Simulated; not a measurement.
# CeO2 (Fm-3m): the equilibrium volume, part 2 of 2

At what volume is CeO2 (Fm-3m) free of pressure? The start comes from a prototype table, not from a measured structure.

DFT PBE+U (U_eff = 4.5 eV on Ce 4f), scalar-relativistic, plane waves, PAW. Earlier steps stand in the parts before.

### 3 Relaxing cell and atoms

The input, input.yaml:

```yaml
crystal:
  lattice:
    - [0.0, 2.71384724, 2.71384724]
    - [2.71384724, 0.0, 2.71384724]
    - [2.71384724, 2.71384724, 0.0]
  atoms:
    - { symbol: Ce, position: [0.0, 0.0, 0.0] }
    - { symbol: O, position: [0.25, 0.25, 0.25] }
    - { symbol: O, position: [0.75, 0.75, 0.75] }
basis:
  ecutwfc: 420
kpoints:
  mp_grid: { grid: [8, 8, 8] }
hamiltonian:
  xc: pbe
  hubbard: { sites: [{ species: Ce, l: f, u_eff: 4.5 }] }
scf:
  occupations: { method: gaussian, width: 0.02 }
output:
  forces: true
  stress: true
  eigenvalues: true
relax:
  adjacent_minimum: "off"
  f_tol: 0.005
  max_steps: 80
  cell: { stress_tol: 0.05 }
```

On the command line:

```sh
$ dft run input.yaml --threads 8 --pin off --max-ram 14336MiB --backend cpu --events-out ev --progress --plain --runs-dir out
```

Log:

```text
Warning: RAYON_NUM_THREADS=8 ignored (pool sized by the plan → 8); use --threads N
Ce: projections on atomic orbitals take those of the free atom [Kr 4d10] 4f1 5s2 5p6 5d1 6s2, of charge +0.00 (hamiltonian.pseudopotentials.projection_atoms); the dataset's partial waves leave at most 1.4e-5 of an orbital's norm unspanned inside its sphere
O: projections on atomic orbitals take those of the free atom [He] 2s2 2p4, of charge +0.00 (hamiltonian.pseudopotentials.projection_atoms); the dataset's partial waves leave at most 1.9e-8 of an orbital's norm unspanned inside its sphere
band count auto-derived: 22, from the close of a first SCF at 16 (N_el = 24.0; filled up to band 12; 16 by the electrons, moments and atoms)
[... 9 set-up lines as earlier in the session ...]
Crystal: 3 atoms, lattice volume = 39.975 Å³
Basis set: ecut = 420 eV, 749 PW (Γ), exchange–correlation on 54×54×54 points (8 copies of the dense FFT grid, shifted against one another)
Bands: 16, of which v1, the nominal top of the filled ones, is band 12 counted from 1 (11 counted from 0)
[... 2 set-up lines as earlier in the session ...]
k-points: 29 of 512
[... 8 set-up lines as earlier in the session ...]
SCF iter   1: F=—  HF=-7718.189751 eV  |F-HF|=—  |Δ(HF+E_count)|=         —  Δρ=2.17e-1  dr2=1.14e1  ethr=3.10e-3  ⟨swp⟩=4.9  Hψ=2191  notcnv=0
preconditioner: auto → none  [insulator: Δε(μ)=5.816 eV  Ē_g=15.196 eV  σ=0.020 eV  W_gap=1.00  n_scr=14 (ndim 8)  ℏωp=27.5 eV  f_vac=0.002  D(μ)=0.00/eV (n_scr^D=0)  ε∞_Penn≈4.3]
SCF iter   2: F=—  HF=-7717.961220 eV  |F-HF|=—  |Δ(HF+E_count)|=   2.29e-1  Δρ=4.07e-1  dr2=8.02e1  ethr=3.10e-3  ⟨swp⟩=6.1  Hψ=1790  notcnv=0  recentre
SCF iter   3: F=—  HF=-7716.351245 eV  |F-HF|=—  |Δ(HF+E_count)|=    1.61e0  Δρ=1.62e-1  dr2=6.95e0  ethr=3.10e-3  ⟨swp⟩=6.7  Hψ=2224  notcnv=0  defer=2
SCF iter   4: F=—  HF=-7714.849330 eV  |F-HF|=—  |Δ(HF+E_count)|=    1.50e0  Δρ=1.12e-1  dr2=2.71e0  ethr=3.10e-3  ⟨swp⟩=4.6  Hψ=1493  notcnv=0
SCF iter   5: F=—  HF=-7714.055316 eV  |F-HF|=—  |Δ(HF+E_count)|=   7.94e-1  Δρ=3.62e-2  dr2=1.36e-1  ethr=3.10e-3  ⟨swp⟩=5.6  Hψ=1397  notcnv=0  defer=2
SCF iter   6: F=—  HF=-7714.038049 eV  |F-HF|=—  |Δ(HF+E_count)|=   1.73e-2  Δρ=1.90e-2  dr2=1.19e-1  ethr=5.67e-4  ⟨swp⟩=5.1  Hψ=1293  notcnv=0  defer=2
SCF iter   7: F=—  HF=-7714.028354 eV  |F-HF|=—  |Δ(HF+E_count)|=   9.70e-3  Δρ=6.23e-3  dr2=9.80e-3  ethr=4.94e-4  ⟨swp⟩=3.9  Hψ=887  notcnv=0
SCF iter   8: F=—  HF=-7714.031195 eV  |F-HF|=—  |Δ(HF+E_count)|=   2.84e-3  Δρ=6.76e-3  dr2=2.01e-2  ethr=4.09e-5  ⟨swp⟩=5.5  Hψ=1225  notcnv=0  defer=2
SCF iter   9: F=—  HF=-7714.030443 eV  |F-HF|=—  |Δ(HF+E_count)|=   7.52e-4  Δρ=6.09e-3  dr2=1.65e-2  ethr=4.09e-5  ⟨swp⟩=2.6  Hψ=670  notcnv=0  defer=1
SCF iter  10: F=—  HF=-7714.027688 eV  |F-HF|=—  |Δ(HF+E_count)|=   2.75e-3  Δρ=7.76e-4  dr2=2.67e-4  ethr=4.09e-5  ⟨swp⟩=4.9  Hψ=1113  notcnv=0  defer=1
SCF iter  11: F=—  HF=-7714.027649 eV  |F-HF|=—  |Δ(HF+E_count)|=   3.95e-5  Δρ=1.57e-4  dr2=9.44e-6  ethr=1.11e-6  ⟨swp⟩=2.7  Hψ=735  notcnv=0
SCF iter  12: F=—  HF=-7714.027649 eV  |F-HF|=—  |Δ(HF+E_count)|=   5.69e-7  Δρ=8.58e-5  dr2=3.48e-6  ethr=3.93e-8  ⟨swp⟩=2.1  Hψ=603  notcnv=0
SCF iter  13: F=-7714.027649 eV  HF=-7714.027649 eV  |F-HF|=6.92e-10  |Δ(HF+E_count)|=   5.16e-7  Δρ=2.30e-6  dr2=1.10e-9  ethr=4.17e-10  ⟨swp⟩=8.1  Hψ=3344  notcnv=0
SCF 1, on 16 bands, converged in 13 iterations: F = -7714.027649 eV; the run's SCF on all bands comes behind
Bands: 22, of which v1, the nominal top of the filled ones, is band 12 counted from 1 (11 counted from 0)
[... 1 set-up line as earlier in the session ...]
iter 1 solved again at ethr=5.30e-8 eV; its pass at ethr=3.10e-3 eV (dr2=1.27e-5 eV) is discarded
SCF iter   1: F=—  HF=-7714.027649 eV  |F-HF|=—  |Δ(HF+E_count)|=         —  Δρ=2.54e-6  dr2=1.62e-9  ethr=5.30e-8  ⟨swp⟩=3.8  Hψ=4916  notcnv=0
eigensolver tolerance schedule: the retry pair's looser diagonalisation over-reported the residual by 7853.81 of it (diagonalisation noise at 0.16 of the residual, at the tolerance the schedule requests for it); recorded, not acted on — ethr = c·dr2/N_el stays at c = 1.0e-1
preconditioner: auto → none  [insulator: Δε(μ)=2.314 eV  Ē_g=12.131 eV  σ=0.020 eV  W_gap=1.00  n_scr=14 (ndim 8)  ℏωp=27.5 eV  f_vac=0.037  D(μ)=0.00/eV (n_scr^D=0)  ε∞_Penn≈6.2]
SCF iter   2: F=-7714.027649 eV  HF=-7714.027649 eV  |F-HF|=6.56e-9  |Δ(HF+E_count)|=   4.19e-9  Δρ=4.31e-6  dr2=7.09e-9  ethr=6.75e-12  ⟨swp⟩=6.9  Hψ=2679  notcnv=0
SCF 2 converged in 2 iterations: F = -7714.027649 eV  dr2 = 7.09e-9
relax step   1: F+E_penalty+E_count = -7714.02764882 eV  Δ(F+E_penalty+E_count) = +0.000e0 eV  max|allowed force component| = 7.710e-18 eV/Å  Δτ_max = 0.0000 Å  P = +4.534 GPa  Ω = 39.975 Å³  (15 SCF iters, dr2 threshold 1.00e-7 eV, accepted)
Crystal: 3 atoms, lattice volume = 41.673 Å³
Basis set: ecut = 420 eV, 869 PW (Γ), exchange–correlation on 54×54×54 points (8 copies of the dense FFT grid, shifted against one another)
Initial wavefunctions: those handed on with the density
iter 1 solved again at ethr=2.62e-4 eV; its pass at ethr=3.10e-3 eV (dr2=6.28e-2 eV) is discarded
SCF iter   1: F=—  HF=-7714.033897 eV  |F-HF|=—  |Δ(HF+E_count)|=         —  Δρ=1.27e-2  dr2=6.32e-2  ethr=2.62e-4  ⟨swp⟩=1.1  Hψ=3886  notcnv=0
preconditioner: auto → none  [insulator: Δε(μ)=1.993 eV  Ē_g=11.778 eV  σ=0.020 eV  W_gap=1.00  n_scr=14 (ndim 8)  ℏωp=27.0 eV  f_vac=0.052  D(μ)=0.00/eV (n_scr^D=0)  ε∞_Penn≈6.2]
SCF iter   2: F=—  HF=-7714.075451 eV  |F-HF|=—  |Δ(HF+E_count)|=   4.16e-2  Δρ=2.55e-2  dr2=3.20e-1  ethr=2.62e-4  ⟨swp⟩=3.0  Hψ=1523  notcnv=0  recentre
SCF iter   3: F=—  HF=-7714.025989 eV  |F-HF|=—  |Δ(HF+E_count)|=   4.95e-2  Δρ=1.45e-3  dr2=7.67e-4  ethr=2.62e-4  ⟨swp⟩=3.2  Hψ=1400  notcnv=0
SCF iter   4: F=—  HF=-7714.026556 eV  |F-HF|=—  |Δ(HF+E_count)|=   5.66e-4  Δρ=2.16e-3  dr2=2.04e-3  ethr=3.19e-6  ⟨swp⟩=2.2  Hψ=1284  notcnv=0
SCF iter   5: F=—  HF=-7714.026239 eV  |F-HF|=—  |Δ(HF+E_count)|=   3.17e-4  Δρ=9.64e-4  dr2=4.39e-4  ethr=3.19e-6  ⟨swp⟩=3.0  Hψ=1187  notcnv=0
SCF iter   6: F=—  HF=-7714.026180 eV  |F-HF|=—  |Δ(HF+E_count)|=   5.87e-5  Δρ=1.60e-4  dr2=1.22e-5  ethr=1.83e-6  ⟨swp⟩=2.1  Hψ=868  notcnv=0
SCF iter   7: F=—  HF=-7714.026182 eV  |F-HF|=—  |Δ(HF+E_count)|=   2.22e-6  Δρ=3.03e-5  dr2=2.79e-7  ethr=1.25e-9  ⟨swp⟩=5.0  Hψ=3356  notcnv=0
SCF iter   8: F=-7714.026182 eV  HF=-7714.026182 eV  |F-HF|=2.95e-8  |Δ(HF+E_count)|=   4.56e-8  Δρ=8.33e-6  dr2=3.15e-8  ethr=1.16e-9  ⟨swp⟩=3.0  Hψ=2008  notcnv=0
SCF 3 converged in 8 iterations: F = -7714.026182 eV  dr2 = 3.15e-8
relax step   2: F+E_penalty+E_count = -7714.02618240 eV  Δ(F+E_penalty+E_count) = +1.466e-3 eV  max|allowed force component| = 9.252e-17 eV/Å  Δτ_max = 0.0000 Å  P = -3.398 GPa  Ω = 41.673 Å³  energy of the carried Pulay correction = -6.044e-3 eV  (8 SCF iters, dr2 threshold 3.00e-7 eV, accepted)
Crystal: 3 atoms, lattice volume = 40.928 Å³
Basis set: ecut = 420 eV, 821 PW (Γ), exchange–correlation on 54×54×54 points (8 copies of the dense FFT grid, shifted against one another)
iter 1 solved again at ethr=3.92e-5 eV; its pass at ethr=3.10e-3 eV (dr2=9.41e-3 eV) is discarded
SCF iter   1: F=—  HF=-7714.038391 eV  |F-HF|=—  |Δ(HF+E_count)|=         —  Δρ=5.02e-3  dr2=9.50e-3  ethr=3.92e-5  ⟨swp⟩=1.2  Hψ=3630  notcnv=0
preconditioner: auto → none  [insulator: Δε(μ)=2.297 eV  Ē_g=12.044 eV  σ=0.020 eV  W_gap=1.00  n_scr=14 (ndim 8)  ℏωp=27.2 eV  f_vac=0.037  D(μ)=0.00/eV (n_scr^D=0)  ε∞_Penn≈6.1]
SCF iter   2: F=—  HF=-7714.044385 eV  |F-HF|=—  |Δ(HF+E_count)|=   5.99e-3  Δρ=1.07e-2  dr2=5.56e-2  ethr=3.92e-5  ⟨swp⟩=3.0  Hψ=1518  notcnv=0  recentre
SCF iter   3: F=—  HF=-7714.037103 eV  |F-HF|=—  |Δ(HF+E_count)|=   7.28e-3  Δρ=1.12e-3  dr2=3.45e-4  ethr=3.92e-5  ⟨swp⟩=3.2  Hψ=1394  notcnv=0
SCF iter   4: F=—  HF=-7714.037099 eV  |F-HF|=—  |Δ(HF+E_count)|=   3.85e-6  Δρ=2.72e-4  dr2=3.38e-5  ethr=1.44e-6  ⟨swp⟩=2.6  Hψ=954  notcnv=0
SCF iter   5: F=—  HF=-7714.037093 eV  |F-HF|=—  |Δ(HF+E_count)|=   5.81e-6  Δρ=1.43e-4  dr2=7.79e-6  ethr=1.41e-7  ⟨swp⟩=1.0  Hψ=638  notcnv=0
SCF iter   6: F=-7714.037093 eV  HF=-7714.037093 eV  |F-HF|=2.10e-8  |Δ(HF+E_count)|=   3.21e-7  Δρ=7.07e-6  dr2=1.82e-8  ethr=1.25e-9  ⟨swp⟩=5.0  Hψ=3231  notcnv=0
SCF 4 converged in 6 iterations: F = -7714.037093 eV  dr2 = 1.82e-8
relax step   3: F+E_penalty+E_count = -7714.03709286 eV  Δ(F+E_penalty+E_count) = -1.091e-2 eV  max|allowed force component| = 6.091e-17 eV/Å  Δτ_max = 0.0000 Å  P = -0.120 GPa  Ω = 40.928 Å³  energy of the carried Pulay correction = -3.424e-3 eV  (6 SCF iters, dr2 threshold 3.00e-7 eV, accepted)
Crystal: 3 atoms, lattice volume = 40.902 Å³
iter 1 solved again at ethr=5.53e-8 eV; its pass at ethr=3.10e-3 eV (dr2=1.33e-5 eV) is discarded
SCF iter   1: F=—  HF=-7714.037199 eV  |F-HF|=—  |Δ(HF+E_count)|=         —  Δρ=1.85e-4  dr2=1.35e-5  ethr=5.53e-8  ⟨swp⟩=2.1  Hψ=3163  notcnv=0
preconditioner: auto → none  [insulator: Δε(μ)=2.231 eV  Ē_g=12.000 eV  σ=0.020 eV  W_gap=1.00  n_scr=14 (ndim 8)  ℏωp=27.2 eV  f_vac=0.039  D(μ)=0.00/eV (n_scr^D=0)  ε∞_Penn≈6.1]
SCF iter   2: F=—  HF=-7714.037208 eV  |F-HF|=—  |Δ(HF+E_count)|=   8.59e-6  Δρ=3.92e-4  dr2=7.41e-5  ethr=5.53e-8  ⟨swp⟩=2.0  Hψ=981  notcnv=0  recentre
SCF iter   3: F=—  HF=-7714.037197 eV  |F-HF|=—  |Δ(HF+E_count)|=   1.03e-5  Δρ=2.65e-5  dr2=2.03e-7  ethr=5.53e-8  ⟨swp⟩=2.2  Hψ=881  notcnv=0
SCF iter   4: F=-7714.037198 eV  HF=-7714.037198 eV  |F-HF|=1.44e-9  |Δ(HF+E_count)|=   1.07e-7  Δρ=5.33e-6  dr2=5.72e-9  ethr=1.50e-10  ⟨swp⟩=6.2  Hψ=2971  notcnv=0
SCF 5 converged in 4 iterations: F = -7714.037198 eV  dr2 = 5.72e-9
relax step   4: F+E_penalty+E_count = -7714.03719760 eV  Δ(F+E_penalty+E_count) = -1.047e-4 eV  max|allowed force component| = 4.780e-17 eV/Å  Δτ_max = 0.0000 Å  P = +0.003 GPa  Ω = 40.902 Å³  energy of the carried Pulay correction = -3.329e-3 eV  (4 SCF iters, dr2 threshold 3.60e-8 eV, accepted)
Initial wavefunctions: pseudopotential atomic-orbital guess (no wavefunctions were taken with the density)
iter 1 solved again at ethr=6.94e-8 eV; its pass at ethr=3.10e-3 eV (dr2=1.67e-5 eV) is discarded
SCF iter   1: F=—  HF=-7714.040856 eV  |F-HF|=—  |Δ(HF+E_count)|=         —  Δρ=2.40e-4  dr2=2.98e-6  ethr=6.94e-8  ⟨swp⟩=3.8  Hψ=4969  notcnv=0
preconditioner: auto → none  [insulator: Δε(μ)=2.229 eV  Ē_g=11.999 eV  σ=0.020 eV  W_gap=1.00  n_scr=14 (ndim 8)  ℏωp=27.2 eV  f_vac=0.039  D(μ)=0.00/eV (n_scr^D=0)  ε∞_Penn≈6.2]
SCF iter   2: F=—  HF=-7714.040939 eV  |F-HF|=—  |Δ(HF+E_count)|=   8.28e-5  Δρ=1.55e-4  dr2=6.60e-6  ethr=1.24e-8  ⟨swp⟩=2.0  Hψ=875  notcnv=0
SCF iter   3: F=—  HF=-7714.040953 eV  |F-HF|=—  |Δ(HF+E_count)|=   1.42e-5  Δρ=1.30e-4  dr2=4.51e-6  ethr=1.24e-8  ⟨swp⟩=2.3  Hψ=895  notcnv=0
SCF iter   4: F=—  HF=-7714.040967 eV  |F-HF|=—  |Δ(HF+E_count)|=   1.35e-5  Δρ=4.43e-5  dr2=2.78e-7  ethr=1.24e-8  ⟨swp⟩=1.0  Hψ=638  notcnv=0
SCF iter   5: F=—  HF=-7714.040968 eV  |F-HF|=—  |Δ(HF+E_count)|=   7.26e-7  Δρ=6.85e-6  dr2=4.27e-9  ethr=1.16e-9  ⟨swp⟩=2.3  Hψ=935  notcnv=0
SCF iter   6: F=—  HF=-7714.040968 eV  |F-HF|=—  |Δ(HF+E_count)|=   9.31e-8  Δρ=1.38e-6  dr2=3.01e-10  ethr=1.78e-11  ⟨swp⟩=2.6  Hψ=987  notcnv=0
SCF iter   7: F=-7714.040968 eV  HF=-7714.040968 eV  |F-HF|=9.09e-13  |Δ(HF+E_count)|=  5.68e-10  Δρ=3.11e-7  dr2=2.04e-11  ethr=1.00e-12  ⟨swp⟩=5.0  Hψ=2840  notcnv=0
SCF 6 converged in 7 iterations: F = -7714.040968 eV  dr2 = 2.04e-11
relax step   5: F+E_penalty+E_count = -7714.04096783 eV  Δ(F+E_penalty+E_count) = -3.770e-3 eV  max|allowed force component| = 4.857e-17 eV/Å  Δτ_max = 0.0000 Å  P = +0.160 GPa  Ω = 40.902 Å³  stress off target by 1.60e-1 GPa  SCF on the basis re-selected at this cell (its energy is not comparable with the rows above)  (7 SCF iters)
basis re-selected at this cell: Δ(F+E_penalty+E_count) = -3.770e-3 eV, ΔP = +0.157 GPa vs the last step (what re-selecting the basis moved, of the pressure what is left beyond the Pulay correction that the steps carried, after the strain that the cell walked since its last selection, with what the two solves' SCF thresholds leave and, on support functions, any second-order correction that the steps lacked; it is no measure of the basis error at this ecutwfc). This SCF's stress stands 1.60e-1 GPa from its target on what of the cell is left free (relax.cell.stress_tol is 5.00e-2 GPa) and its largest allowed force component is 4.86e-17 eV/Å (relax.f_tol is 5.00e-3 eV/Å): not within both, so this SCF does not close the relaxation
Crystal: 3 atoms, lattice volume = 40.936 Å³
iter 1 solved again at ethr=8.99e-8 eV; its pass at ethr=3.10e-3 eV (dr2=2.16e-5 eV) is discarded
SCF iter   1: F=—  HF=-7714.040866 eV  |F-HF|=—  |Δ(HF+E_count)|=         —  Δρ=2.38e-4  dr2=2.17e-5  ethr=8.99e-8  ⟨swp⟩=2.1  Hψ=3091  notcnv=0
preconditioner: auto → none  [insulator: Δε(μ)=2.222 eV  Ē_g=11.991 eV  σ=0.020 eV  W_gap=1.00  n_scr=14 (ndim 8)  ℏωp=27.2 eV  f_vac=0.039  D(μ)=0.00/eV (n_scr^D=0)  ε∞_Penn≈6.2]
SCF iter   2: F=—  HF=-7714.040879 eV  |F-HF|=—  |Δ(HF+E_count)|=   1.36e-5  Δρ=4.94e-4  dr2=1.19e-4  ethr=8.99e-8  ⟨swp⟩=2.0  Hψ=980  notcnv=0  recentre
SCF iter   3: F=—  HF=-7714.040863 eV  |F-HF|=—  |Δ(HF+E_count)|=   1.65e-5  Δρ=3.38e-5  dr2=2.98e-7  ethr=8.99e-8  ⟨swp⟩=2.1  Hψ=868  notcnv=0
SCF iter   4: F=-7714.040863 eV  HF=-7714.040863 eV  |F-HF|=5.46e-11  |Δ(HF+E_count)|=   5.25e-8  Δρ=5.32e-6  dr2=4.91e-9  ethr=2.67e-10  ⟨swp⟩=6.6  Hψ=2933  notcnv=0
SCF 7 converged in 4 iterations: F = -7714.040863 eV  dr2 = 4.91e-9
relax step   6: F+E_penalty+E_count = -7714.04086270 eV  Δ(F+E_penalty+E_count) = +1.051e-4 eV  max|allowed force component| = 1.203e-16 eV/Å  Δτ_max = 0.0000 Å  P = +0.004 GPa  Ω = 40.936 Å³  energy of the carried Pulay correction = -1.229e-4 eV  (4 SCF iters, dr2 threshold 6.41e-8 eV, accepted)
iter 1 solved again at ethr=4.87e-8 eV; its pass at ethr=3.10e-3 eV (dr2=1.17e-5 eV) is discarded
SCF iter   1: F=—  HF=-7714.041075 eV  |F-HF|=—  |Δ(HF+E_count)|=         —  Δρ=1.21e-5  dr2=1.05e-8  ethr=4.87e-8  ⟨swp⟩=3.9  Hψ=5007  notcnv=0
preconditioner: auto → none  [insulator: Δε(μ)=2.225 eV  Ē_g=11.994 eV  σ=0.020 eV  W_gap=1.00  n_scr=14 (ndim 8)  ℏωp=27.2 eV  f_vac=0.039  D(μ)=0.00/eV (n_scr^D=0)  ε∞_Penn≈6.2]
SCF iter   2: F=—  HF=-7714.041076 eV  |F-HF|=—  |Δ(HF+E_count)|=   1.41e-6  Δρ=6.22e-6  dr2=9.43e-9  ethr=4.37e-11  ⟨swp⟩=2.8  Hψ=1061  notcnv=0
SCF iter   3: F=—  HF=-7714.041076 eV  |F-HF|=—  |Δ(HF+E_count)|=   8.17e-9  Δρ=9.55e-6  dr2=3.61e-8  ethr=3.93e-11  ⟨swp⟩=2.1  Hψ=926  notcnv=0  recentre
SCF iter   4: F=—  HF=-7714.041076 eV  |F-HF|=—  |Δ(HF+E_count)|=   3.30e-9  Δρ=6.08e-7  dr2=5.91e-11  ethr=3.93e-11  ⟨swp⟩=2.3  Hψ=904  notcnv=0
SCF iter   5: F=-7714.041076 eV  HF=-7714.041076 eV  |F-HF|=9.09e-12  |Δ(HF+E_count)|=  8.73e-11  Δρ=2.14e-7  dr2=1.57e-11  ethr=1.00e-12  ⟨swp⟩=6.1  Hψ=2464  notcnv=0
SCF 8 converged in 5 iterations: F = -7714.041076 eV  dr2 = 1.57e-11
relax step   7: F+E_penalty+E_count = -7714.04107617 eV  Δ(F+E_penalty+E_count) = -2.135e-4 eV  max|allowed force component| = 1.033e-16 eV/Å  Δτ_max = 0.0000 Å  P = +0.007 GPa  Ω = 40.936 Å³  stress off target by 6.95e-3 GPa  SCF on the basis re-selected at this cell (its energy is not comparable with the rows above)  (5 SCF iters)
basis re-selected at this cell: Δ(F+E_penalty+E_count) = -2.135e-4 eV, ΔP = +0.003 GPa vs the last step (what re-selecting the basis moved, of the pressure what is left beyond the Pulay correction that the steps carried, after the strain that the cell walked since its last selection, with what the two solves' SCF thresholds leave and, on support functions, any second-order correction that the steps lacked; it is no measure of the basis error at this ecutwfc). This SCF's stress stands 6.95e-3 GPa from its target on what of the cell is left free (relax.cell.stress_tol is 5.00e-2 GPa) and its largest allowed force component is 1.03e-16 eV/Å (relax.f_tol is 5.00e-3 eV/Å): within both
SCF converged after 5 iterations
Free energy (F): -7714.041076 eV
Harris-Foulkes:  -7714.041076 eV  (|F-HF|=9.09e-12)
Internal energy: -7714.041076 eV  (E = F + TS)
E sigma→0 (E₀):  -7714.041076 eV
Fermi energy:    12.086951 eV
--- Per-component energies (eV) ---
  E_band       = 17.916508
  E_kinetic    = 744.357790
  E_local      = -938.338289  (includes V_loc(G=0)·N_el)
  E_nonlocal   = 19.667539
  E_hartree    = 333.234463
  E_xc         = -382.577349
  E_vxc        = -450.939943  (∫ρ·V_xc dr)
  E_hubbard    = 1.549427  (on-site DFT+U / exact-exchange correction)
  E_vhub       = 1.417569  (the Hubbard potential's part of the band-sum identity)
  E_paw        = -5781.434228  (= ΣΔE_a)
  E_vpaw       = -24.721846  (= ΣTr[D̂ρ^β])
  E_aug_tail   = 0.004842  (compensation charges beyond the density's cutoff)
  E_ewald      = -1710.505271
  E_smearing   = -0.000000  (= −TS)
  E_closure    = 0.000000  (closes the sum)
  Σ components = -7714.041076   (vs F -7714.041076, Δ=0.00e0)
--- Forces (eV/Å), atoms counted from 1 ---
  atom   1  Ce    -0.00000000     0.00000000    -0.00000000
  atom   2  O     -0.00000000    -0.00000000     0.00000000
  atom   3  O      0.00000000     0.00000000     0.00000000
  max |Σ_I F_I| component: 3.70e-17 eV/Å
--- Stress (GPa, compression-positive) ---
        0.006946      -0.000000      -0.000000
       -0.000000       0.006946      -0.000000
       -0.000000      -0.000000       0.006946
  P = ⅓ Tr σ = 0.0069 GPa (0.069 kbar)
--- Band table (eV; the first three rows and the last of 29) ---
  k-point 0: bands = ["-22.5520", "-5.3668", "-4.6934", "-4.6934", "-4.6934", "-4.3049", "7.1223", "7.1223", "7.1223", "10.5470", "10.5470", "10.5470", "13.2719", "13.5992", "13.5992", "13.5992", "13.9389", "13.9389", "13.9389", "16.4153", "16.4153", "17.5618"]
  k-point 1: bands = ["-22.5289", "-6.1149", "-4.7227", "-4.7227", "-4.4652", "-3.8668", "7.2648", "7.2648", "7.5023", "10.3714", "10.4563", "10.4563", "13.2909", "13.5831", "13.5831", "13.6002", "13.8326", "13.8705", "13.8705", "16.6351", "16.6351", "18.0282"]
  k-point 2: bands = ["-22.4724", "-6.9513", "-4.7918", "-4.7918", "-4.7706", "-2.8843", "7.5954", "7.5954", "8.4050", "10.0383", "10.2936", "10.2936", "13.3438", "13.5207", "13.5207", "13.6027", "13.6239", "13.8181", "13.8181", "16.9968", "16.9968", "18.7288"]
  k-point 28: bands = ["-22.3358", "-7.2384", "-7.2384", "-5.1938", "-2.5664", "-2.5664", "8.0717", "8.5107", "9.8821", "9.8821", "10.2675", "10.3592", "13.2848", "13.4071", "13.4071", "13.6248", "13.6248", "13.6777", "13.8635", "16.8459", "17.8400", "19.2446"]
Occupation matrices written to <dir>
--- Relaxed structure (5 steps of the walk, 5 accepted, 2 SCFs on fresh bases) ---
  F+E_penalty+E_count = -7714.04107617 eV   max|allowed force component| = 1.033e-16 eV/Å   (the final SCF, on the basis selected at the relaxed cell)
  cell:  # Å, volume = 40.9365 Å³
    - [-3.1766460017583446e-34, 2.735437072126528, 2.735437072126528]
    - [2.735437072126528, -2.030187294356837e-34, 2.735437072126528]
    - [2.735437072126528, 2.735437072126528, -3.8215290246716913e-35]
  atoms:
    - { symbol: Ce, position: [1.0492703011487868e-33, -1.1635440624985984e-33, -7.754752972031067e-34] }
    - { symbol: O, position: [0.24999999999999997, 0.24999999999999997, 0.24999999999999997] }
    - { symbol: O, position: [0.7499999999999999, 0.7499999999999999, 0.7499999999999999] }
```

Run time: 4.9 s. Hardware: 8 threads of Intel Xeon Platinum 8259CL at 2.50GHz (Skylake/Cascade Lake), shared host; peak memory 0.49 GiB.

How the relaxation went:

```csv
step,energy from step 1 (meV/atom),largest force component (eV/Å),pressure (GPa),volume (Å³/atom)
1,0.0,0.000,4.53,13.325
2,0.5,0.000,-3.40,13.891
3,-3.1,0.000,-0.12,13.643
4,-3.2,0.000,0.00,13.634
5,-4.4,0.000,0.16,13.634
6,-4.4,0.000,0.00,13.645
7,-4.5,0.000,0.01,13.645
```

Step 1 is the start. Step 5 repeats a cell on a basis chosen anew, so the energy can jump there without a move. Step 7 repeats the geometry before it on a plane-wave basis chosen anew for the final cell, which shifts the energy by -0.1 meV/atom. The run keeps the 48 symmetry operations that it found, so it can't reach a distortion that breaks them.

Result: volume 13.645 Å³/atom, pressure 0.01 GPa, mesh gap 2.23 eV.

### 4 The cell, before and after

How the cell compares, before and after:

| cell as typed | before | after | change |
| --- | --- | --- | --- |
| a (Å) | 3.838 | 3.868 | +0.8 % |
| b (Å) | 3.838 | 3.868 | +0.8 % |
| c (Å) | 3.838 | 3.868 | +0.8 % |
| volume (Å³/atom) | 13.325 | 13.645 | +2.4 % |
| shortest distance (Å) | 2.350 | 2.369 | +0.8 % |
| space group | Fm-3m | Fm-3m | same |

### 5 Outcome

The summary covers parts 1 to 2. Changes of volume or cell count from the first structure of part 1.

| quantity | value |
| --- | --- |
| volume | 13.645 Å³/atom |
| pressure | 0.01 GPa |
| conventional cell | a = 5.471 Å, b = 5.471 Å, c = 5.471 Å, α = 90.00°, β = 90.00°, γ = 90.00° |
| gap on the mesh | 2.23 eV |

What this shows: From the first run shown, the volume went from 13.32 to 13.65 Å³/atom (+2.4 %) in 2 runs, where the pressure is zero within 0.01 GPa. Spin–orbit coupling is left out, though the cell holds Ce; it splits the 4f levels.
